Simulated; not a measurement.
Free-standing sheet of InSbCl2 (a trial structure of the chair type), relaxed with PBE+D3(BJ):

```
CELL_PARAMETERS angstrom
4.78766 0.00000 0.00000
-2.39383 4.14624 0.00000
0.00000 0.00000 35.37333
ATOMIC_POSITIONS crystal
In 0.33333 0.66667 0.46328
Sb 0.66667 0.33333 0.44190
Cl 0.33333 0.66667 0.52994
Cl 0.66667 0.33333 0.37500
```

Method: DFT PBE+D3(BJ), scalar-relativistic, plane waves, PAW. Cutoff 420 eV; k points 9×9×1 on the computed 4-atom cell (Γ-centred); Gaussian smearing, width 0.02 eV; no spin polarisation. The sheet is isolated along c (Coulomb cut-off).

| Quantity | Value |
| --- | --- |
| Band gap on the sampled k points | 0.37 eV |
| Least direct gap | 0.37 eV (the gap is direct) |
| Ionisation potential from the Kohn-Sham band edge | 7.16 eV (top face), 6.16 eV (bottom face) |
| Electron affinity from the Kohn-Sham band edge | 6.79 eV (top face), 5.79 eV (bottom face) |

(1) What does r2SCAN give at the same atoms (9×9×1 mesh, 500 eV)?

Spin-orbit coupling is left out, which matters for the bands of heavy elements. Gaps are read on the k points sampled, so a band crossing between them can be missed.

Answers

(1) Band gap on the sampled k points 0.66 eV; least direct gap 0.66 eV (the gap is direct); ionisation potential from the Kohn-Sham band edge 7.47 eV (top face), 6.41 eV (bottom face); electron affinity from the Kohn-Sham band edge 6.81 eV (top face), 5.75 eV (bottom face).

Wall-clock times with 4 atoms in the input: r2SCAN single point, 2.2 min; PBE+D3(BJ) single point, 3.7 min. They ran on one thread (processor not recorded). This isn't a like-for-like benchmark. The program was a development build.
